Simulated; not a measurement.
TiO: start and end of a relaxation

The cell of TiO is invented: random cell by space group and Wyckoff sites (P4/mmm, No. 123). The dimensions are guesses.

start.cif

```cif
data_structure
_symmetry_space_group_name_H-M 'P 1'
_symmetry_Int_Tables_number 1
_cell_length_a 2.6916
_cell_length_b 2.6916
_cell_length_c 3.2578
_cell_angle_alpha 90.000
_cell_angle_beta 90.000
_cell_angle_gamma 90.000
_cell_volume 23.60
loop_
_atom_site_label
_atom_site_type_symbol
_atom_site_fract_x
_atom_site_fract_y
_atom_site_fract_z
_atom_site_occupancy
Ti1 Ti 0.00000 0.00000 0.00000 1
O1 O 0.00000 0.00000 0.50000 1
```

The calculation used an electronic-structure code, DFT PBE, scalar-relativistic, plane waves, PAW. Cutoff 420 eV, Gaussian smearing, Γ-centred meshes. Cell and atoms relax first on a coarse mesh and then on a finer one. In between, the cell is made exact in the group found at 0.06 Å. In metals the finer mesh still leaves noise of several meV/atom or more. The steps can't lower the symmetry of their start. Collinear spin, starting moments Ti 1.0 μB; they died out on the coarse mesh, so the last step has no spin.

end.cif

```cif
data_structure
_symmetry_space_group_name_H-M 'P 1'
_symmetry_Int_Tables_number 1
_cell_length_a 3.0094
_cell_length_b 3.0094
_cell_length_c 3.6804
_cell_angle_alpha 90.000
_cell_angle_beta 90.000
_cell_angle_gamma 90.000
_cell_volume 33.33
loop_
_atom_site_label
_atom_site_type_symbol
_atom_site_fract_x
_atom_site_fract_y
_atom_site_fract_z
_atom_site_occupancy
Ti1 Ti 0.00000 0.00000 0.00000 1
O1 O 0.00000 0.00000 0.50000 1
```

The symmetry stays P4/mmm (No. 123). The volume per atom grows by 41.2 %, from 11.8 to 16.7 Å³. The shortest distance goes from 1.63 Å (Ti–O) to 1.84 Å (Ti–O). The energy falls by about 1.1 eV/atom (the start's value is from the coarse mesh).

```
Volume per atom                             : 16.67 Å³
Density                                     : 3.18 g/cm³
Energy over the elements                    : −1.49 eV/atom
Gap on the 18×18×16 mesh of the 2-atom cell : 0 eV (a metal)
```

Formation energies are uncorrected and refer to the elements' standard structures at the same level (O₂ as a molecule). Whether it is stable depends on the other phases of the system, which aren't compared here.

The last run used Gaussian smearing of 0.10 eV. In such compounds of Ti a zero gap at this level may well be an artefact, since no Hubbard U is applied. Symmetry constrained the relaxation, so the result can be a saddle point. In all, the 3 runs took 84 s on 1 thread of Arm Neoverse V2 (shared host).
